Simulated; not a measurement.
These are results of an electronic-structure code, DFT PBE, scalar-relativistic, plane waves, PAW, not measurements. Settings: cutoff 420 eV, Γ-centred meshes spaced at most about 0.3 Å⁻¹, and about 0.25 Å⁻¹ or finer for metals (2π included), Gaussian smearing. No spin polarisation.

All energies are static (0 K, no zero-point motion).

Two forms of BeGe were relaxed alike.

A.

```xyz
4
Lattice="3.9756 0.0000 0.0000 -1.9878 3.4430 0.0000 0.0000 0.0000 4.8691" Properties=species:S:1:pos:R:3 pbc="T T T"
Be    0.0000    2.2953    1.2173
Be    1.9878    1.1477    3.6518
Ge    0.0000    2.2953    3.6518
Ge    1.9878    1.1477    1.2173
```

B.

```xyz
2
Lattice="0.0000 2.4266 2.4266 2.4266 0.0000 2.4266 2.4266 2.4266 0.0000" Properties=species:S:1:pos:R:3 pbc="T T T"
Be    0.0000    0.0000    0.0000
Ge    2.4266    2.4266    2.4266
```

Question: Which form is favoured at zero pressure, and by what margin per atom?

Answer: A is lower, by 12 meV/atom. A has space group P6_3/mmc (No. 194), 16.7 Å³/atom and no gap on its mesh; B has the rock salt type, space group Fm-3m (No. 225), 14.3 Å³/atom and no gap. Counting Ge atoms around Be (those within 1.25 times the shortest such distance or 1.15 times the sum of covalent radii), A has Be 5 and B has Be 6. The lower one is the more open, so pressure narrows the difference. Even the lower one lies +0.49 eV/atom against the reference forms of the elements (uncorrected), so neither is stable at this level. In A, Be has 3 Ge at 2.30 Å and 2 Ge at 2.43 Å; Ge is surrounded by 3 Be at 2.30 Å and 2 Be at 2.43 Å. In B, Be has 6 Ge at 2.43 Å; Ge is surrounded by 6 Be at 2.43 Å. Both come from invented guesses. The lowest form computed isn't among them: it has the nickel arsenide type, space group P6_3/mmc (No. 194), 13.8 Å³/atom and lies 259 meV/atom below the best shown.

The k mesh leaves some 4 meV/atom of noise in the energy of each metallic cell. Cells relaxed within their symmetry can be saddle points. Some candidate types were left out of the draw beforehand, so a known form may be missing.
